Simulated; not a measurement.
The computed numbers are results of r²SCAN, scalar-relativistic (no spin polarisation) in a plane-wave PAW code at 500 eV, 4×4×4 k-mesh, Gaussian smearing of 0.05 eV. The datasets are the program's generated set soft_2.

The calculation on XSiO4, where X is one element, gave:

```
Space group                                           : I4_1/amd (No. 141)
Conventional cell                                     : a = 6.994 Å, b = 6.994 Å, c = 6.235 Å, α = 90.00°, β = 90.00°, γ = 90.00°
Volume                                                : 12.71 Å³/atom
Band gap                                              : 1.85 eV
Smallest direct gap                                   : 1.87 eV
f electrons (orthogonalised atomic orbitals)          : X 0.85
Formation energy from the elements (0 K, uncorrected) : -3.35 eV/atom
Bulk modulus (Birch–Murnaghan)                        : 162 GPa
Pressure derivative B0′                               : 6.5
Shear modulus (Hill)                                  : 62 GPa
Young's modulus                                       : 165 GPa
Poisson's ratio                                       : 0.34
Elastically stable                                    : yes
```

Sites: Si on 4b, X on 4a, O on 16h.

Problem. Which element is X?
A. Ba
B. Nd
C. La
D. Ce

Solution. D. X is Ce, so the compound is CeSiO4.

The start was a prototype's sites filled with these elements; the Crystallography Open Database holds the compound in this structure.

These numbers lack spin–orbit coupling.

Wall time of the runs with 12 atoms in the input, where recorded: r2SCAN fixed-volume relaxation (5 runs), 35 to 44 s each; r2SCAN single point, 39 s; r2SCAN elastic-constant run, 5.8 min. They ran on 4 threads of Arm Neoverse V1. Launch command: `dft run input.yaml --threads 4 --pin off --max-ram 8192MiB --backend cpu --events-out ev --progress --plain --runs-dir out`. Each time covers all that its run computed. The hosts were shared with other jobs. The program was a development build.
